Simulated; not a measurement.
# YbP: from a first guess to the relaxed zincblende type

First guess:

```yaml
crystal:
  lattice:
    - [0.00000, 3.09528, 3.09528]
    - [3.09528, 0.00000, 3.09528]
    - [3.09528, 3.09528, 0.00000]
  atoms:
    - { symbol: Yb, position: [0.00000, 0.00000, 0.00000] }
    - { symbol: P, position: [0.25000, 0.25000, 0.25000] }
```

These are results of DFT, PBE, PAW with the program's default frozen-core files, scalar-relativistic, not measurements.

Cell and atoms relax within the symmetry of the start on a 9×9×9 k mesh with 0.05 eV Fermi–Dirac smearing.

The start is built from a prototype, known or not as a phase of this compound; the cutoff is 420 eV.

Semilocal functionals without a Hubbard term describe localised f shells poorly; where the shell is localised, the real material differs.

No spin–orbit coupling, which matters for the heavy atoms here.

Problem. What is the pressure of the first guess?

Solution. 2.06 GPa.

Problem. What does it relax to?

Solution. a = 6.288 Å, b = 6.288 Å, c = 6.288 Å, α = 90.00°, β = 90.00°, γ = 90.00° (conventional cell), 31.08 Å³ per atom:
```cif
data_structure
_symmetry_space_group_name_H-M 'F-43m'
_symmetry_Int_Tables_number 216
_cell_length_a 6.2882
_cell_length_b 6.2882
_cell_length_c 6.2882
_cell_angle_alpha 90.000
_cell_angle_beta 90.000
_cell_angle_gamma 90.000
_cell_volume 248.64
loop_
_atom_site_label
_atom_site_type_symbol
_atom_site_symmetry_multiplicity
_atom_site_Wyckoff_symbol
_atom_site_fract_x
_atom_site_fract_y
_atom_site_fract_z
_atom_site_occupancy
Yb1 Yb 4 a 0.00000 0.00000 0.00000 1
P1 P 4 d 0.25000 0.25000 0.75000 1
```

Problem. How much energy does the relaxation release?

Solution. 9 meV/atom.

Timing: the run behind this (2 atoms in its input) needed 21 s (wall time) on one thread (processor not recorded). The program was a development build.
